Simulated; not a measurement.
## Trial structures of NiP: starts and ends

The calculation used DFT PBE, scalar-relativistic, plane waves, PAW. Settings: cutoff 420 eV, Γ-centred meshes spaced at most about 0.3 Å⁻¹, and about 0.25 Å⁻¹ or finer for metals (2π included), Gaussian smearing. No spin polarisation in the final relaxations.

Each guess was relaxed in cell and atoms at zero pressure, within the symmetry of its start. All energies are static (0 K, no zero-point motion). Coordination counts P atoms around Ni (those within 1.25 times the shortest such distance or 1.15 times the sum of covalent radii; a plus sign parts nearer from farther groups).

```
guess    made from  start group  V start (Å³/atom)                                         end group  V end (Å³/atom)  coordination at the end  gap on mesh (eV)  E over the lowest end (meV/atom)
    1    InNi type       P6/mmm               12.2                                                 ?                ?                        ?                 ?                                 ?
    2     MoP type        P-6m2               12.2                                             P-6m2             13.0                     Ni 6                 0                                 0
    3    TlHg type         R-3m               14.4                                R-3m (CuPt (L1_1))             12.0                     Ni 6                 0                                62
    4    NdAl type        Pm-3m               17.7                          Pm-3m (caesium chloride)             12.0                     Ni 8                 0                               211
    5  random cell       P6/mmm               15.9                                            P6/mmm             12.9                     Ni 2                 0                               469
    6    BaSr type         Cmmm               20.1  P4/mmm (tetragonally distorted caesium chloride)             11.9                     Ni 8                 0                               207
```

Guess 1 as it starts:

```yaml
crystal:
  lattice:
    - [4.45202, 0.00000, 0.00000]
    - [-2.22601, 3.85556, 0.00000]
    - [0.00000, 0.00000, 4.25589]
  atoms:
    - { symbol: Ni, position: [0.50000, 0.00000, 0.00000] }
    - { symbol: Ni, position: [0.50000, 0.50000, 0.00000] }
    - { symbol: Ni, position: [0.00000, 0.50000, 0.00000] }
    - { symbol: P, position: [0.33333, 0.66667, 0.50000] }
    - { symbol: P, position: [0.66667, 0.33333, 0.50000] }
    - { symbol: P, position: [0.00000, 0.00000, 0.00000] }
```

Problem. Predict the end of this guess and its energy over the lowest end.

Solution. It ends in the CoSn type, space group P6/mmm (No. 191), with a = 5.121 Å, c = 3.477 Å, 13.2 Å³/atom and no gap. It lies 103 meV/atom over the lowest end, above guess 3 and below guess 6. Counting P atoms around Ni, this end has Ni 4+2 and the lowest (guess 2) has Ni 6.

```
Ni P
1.0
     5.12094    0.00000    0.00000
    -2.56047    4.43487    0.00000
     0.00000    0.00000    3.47722
Ni P
3 3
Direct
  0.50000 0.00000 0.00000
  0.50000 0.50000 0.00000
  0.00000 0.50000 0.00000
  0.33333 0.66667 0.50000
  0.66667 0.33333 0.50000
  0.00000 0.00000 0.00000
```

Energies over the elements count from the elements' standard structures at the same level, with no fitted energy shifts. The references include black phosphorus.

Problem. Is the lowest end bound against the elements?

Solution. Yes: its formation energy is −0.25 eV/atom. Whether it is stable depends on the other phases of the system, which aren't compared here.

For metals, differences of a few meV/atom aren't resolved. The reference form of P is held partly by dispersion forces, which this level lacks. Trial moments died out on the coarse mesh in P-6m2, R-3m, P6/mmm, P4/mmm and Pm-3m; another magnetic start might hold. Cells relaxed within their symmetry can be saddle points. The part of the Crystallography Open Database at hand lists NiP in space groups No. 36, 61; no cell shown has one of them. Some structure types and database cells were kept out of the candidates from the start, so a known form may be missing.

Wall times with 2 to 6 atoms in the input, where recorded: PBE single point (6 runs), 3.3 to 17 s each; PBE cell relaxation (6 runs), 28 s to 3 min each. They ran on one thread of Arm Neoverse V1. Launch command: `dft run input.yaml --threads 1 --pin off --max-ram 2560MiB --backend cpu --events-out ev --progress --plain --runs-dir out`. Each time covers all that its run computed. The hosts were shared, and the program was a development build.
